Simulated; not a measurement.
Method: DFT PBE, scalar-relativistic, plane waves, PAW. All cells share a 420 eV cutoff and Γ-centred k meshes spaced at most about 0.3 Å⁻¹ (about 0.25 or finer for metals, 2π included). No spin polarisation.

These are static total energies at zero pressure.

Two relaxed structures of SrMgTa3Sb:

A.

```yaml
crystal:
  lattice:
    - [5.68382, 0.00000, 0.00000]
    - [-2.84191, 4.92233, 0.00000]
    - [0.00000, 0.00000, 5.00561]
  atoms:
    - { symbol: Sr, position: [0.00000, 0.00000, 0.00000] }
    - { symbol: Mg, position: [0.66667, 0.33333, 0.00000] }
    - { symbol: Ta, position: [0.50192, 0.00385, 0.50000] }
    - { symbol: Ta, position: [0.99615, 0.49808, 0.50000] }
    - { symbol: Ta, position: [0.50192, 0.49808, 0.50000] }
    - { symbol: Sb, position: [0.33333, 0.66667, 0.00000] }
```

B.

```yaml
crystal:
  lattice:
    - [5.75038, 0.00000, 0.00000]
    - [0.00000, 4.67492, 0.00000]
    - [-2.60559, 0.00000, 5.42536]
  atoms:
    - { symbol: Sr, position: [0.00000, 0.00000, 0.50000] }
    - { symbol: Mg, position: [0.50000, 0.50000, 0.50000] }
    - { symbol: Ta, position: [0.34059, 0.00000, 0.12785] }
    - { symbol: Ta, position: [0.65941, 0.00000, 0.87215] }
    - { symbol: Ta, position: [0.50000, 0.50000, 0.00000] }
    - { symbol: Sb, position: [0.00000, 0.50000, 0.00000] }
```

Question: Which placement of the atoms is lower in energy, and by how much?

Answer: B is lower, by 47 meV/atom. The two share one framework of sites and differ in which element sits where. A has space group P-6m2 (No. 187), 23.3 Å³/atom and no gap on its mesh; B has space group P2/m (No. 10), 24.3 Å³/atom and no gap. Counting Mg, Sr or Ta atoms around Sb (for each partner element, those within 1.25 times its shortest distance or 1.15 times the sum of covalent radii, where it is the nearest in units of that sum or under 1.3; a plus sign parts groups by distance over the sum of covalent radii), A has Sb 9+3 and B has Sb 6+6. The lower one is the more open, so pressure narrows the difference. Even the lower one lies +0.24 eV/atom against the reference forms of the elements (uncorrected), so neither is stable at this level. Both come from invented guesses.

Spin–orbit coupling, which can matter for Sb and Ta, is left out. Cells relaxed within their symmetry can be saddle points.
